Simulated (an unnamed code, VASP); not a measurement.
One calculation of BeSe, two programs

File INCAR:

```
SYSTEM = BeSe
  PREC = Accurate
  ENCUT = 520
  EDIFF = 1E-6
  ISMEAR = -1
  SIGMA = 0.02
  LREAL = .False.
  LASPH = .True.
  NELM = 100
  ALGO = Fast
  ISIF = 2
  LWAVE = .False.
  LCHARG = .False.
  GGA = PE
  NBANDS = 11
```

File KPOINTS:

```
regular mesh
0
Gamma
  8 8 8
  0 0 0
```

POSCAR

```
BeSe
1.0
    0.0000000000      2.5307051843      2.5307051843
    2.5307051843      0.0000000000      2.5307051843
    2.5307051843      2.5307051843      0.0000000000
Be Se
1 1
Direct
    0.0000000000      0.0000000000      0.0000000000
    0.2500000000      0.2500000000      0.2500000000
```

Input for the unnamed code:

```yaml
crystal:
  lattice:
    - [0.0, 2.5307051843, 2.5307051843]
    - [2.5307051843, 0.0, 2.5307051843]
    - [2.5307051843, 2.5307051843, 0.0]
  atoms:
    - { symbol: Be, position: [0.0, 0.0, 0.0] }
    - { symbol: Se, position: [0.25, 0.25, 0.25] }
kpoints:
  mp_grid: { grid: [8, 8, 8] }
  band_path:
    path:
      - [0.0, 0.0, 0.0]
      - [-0.5, -0.5, 0.0]
      - [-0.375, -0.375, 0.25]
      - [-0.375, 0.0, 0.375]
      - [0.0, 0.0, 0.5]
      - [-0.5, -0.25, 0.25]
      - [0.0, 0.5, 0.5]
    npoints: 1
hamiltonian:
  xc: pbe
scf:
  occupations: { method: fermi_dirac, width: 0.02 }
  n_extra_bands: 4
output:
  forces: true
  stress: true
  eigenvalues: true
```

Change from the starting cell: hydrostatic strain -1.9%.

Alike in both runs: task single point; functional PBE; k mesh 8 × 8 × 8; occupations fermi-dirac, width 0.02 eV; no spin polarisation.

|  | VASP | unnamed code |
| --- | --- | --- |
| version | VASP 6.6.1 | unnamed code |
| potentials or method | VASP PAW PBE potentials, release 64 (Be, Se) | plane waves, PAW |
| plane-wave cutoff (eV) | 520 | 420 |
| valence electrons in the cell | 8 | 18 |

The unnamed code gave:

- gap on the k mesh at the Fermi level (eV): 2.52
- pressure (GPa): 5.9

Problem. What did VASP give for the same quantities?

Solution. gap on the k mesh at the Fermi level (eV): 2.51; pressure (GPa): 6.1.

The two sets of potentials don't hold the same shells in valence.

A k mesh can miss the band edges.

Time and hardware:

|  | unnamed code | VASP |
| --- | --- | --- |
| wall time | 1.4 s | not given |
| run on | 4 threads | 1 core |
| processor | not recorded | Intel Xeon 6975P-C (Granite Rapids) |
| launch command | `dft run input.yaml --threads 4 --pin off --max-ram 3686MiB --backend cpu --events-out ev --progress --plain --runs-dir out` | `mpirun -np 1 vasp_std > vasp.out` |

Each time is that of a single run on a host shared with other jobs, which can slow it. A run may also have computed things that aren't shown. The unnamed code was a development build.
